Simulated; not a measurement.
ZnF₂ as a 2H monolayer was relaxed with 5 functionals, cell and atoms free, the symmetry of the start kept (meshes: PBE 12×12×1, r2SCAN 12×12×1, PBEsol 12×12×1, LDA 12×12×1, HSE06 6×6×1). The cell comes from a prototype generator: it can be a known phase or a hypothetical one. Spin polarisation is off.

The PBE result:
```
CELL_PARAMETERS angstrom
3.00154 0.00000 0.00000
-1.50077 2.59941 0.00000
0.00000 0.00000 27.99348
ATOMIC_POSITIONS crystal
Zn 0.33333 0.66667 0.32150
F 0.66667 0.33333 0.36388
F 0.66667 0.33333 0.27913
```
The sheet repeats along a and b alone.

The sheet's in-plane cell has a = 3.002 Å, b = 3.002 Å (γ = 120.0°), and its outermost atoms lie 2.37 Å apart along the normal. Zn has 6 F at 2.10 Å; F has 3 Zn at 2.10 Å.

(1) What lattice does HSE06 give?

(2) How does the cell change with LDA?

(3) Held at the r2SCAN cell, what mean stress does LDA find, and does its sign point to its own minimum?

Results:

(1) a = 2.976 Å; the area differs by -1.7 % from PBE's. Zn has 6 F at 2.07 Å; F has 3 Zn at 2.07 Å.

(2) a = 2.893 Å; the area differs by -7.1 % from PBE's. Zn is surrounded by 6 F at 2.04 Å; F is surrounded by 3 Zn at 2.04 Å.

(3) Yes. LDA -2.39 N/m, and its relaxed area is -3.4 % from r2SCAN's. Compression counts positive, so a positive stress asks for a larger cell.

Wall time of the runs with 3 atoms in the input: LDA single point, 5 s; PBE band structure, 6.5 s; PBEsol relaxation, 19 s; LDA relaxation, 20 s; r2SCAN relaxation, 38 s; PBE relaxation, 55 s; HSE06 relaxation, 5.3 min. They ran on 4 threads of Arm Neoverse N1. This isn't a like-for-like benchmark. The hosts were shared, and the program was a development build.
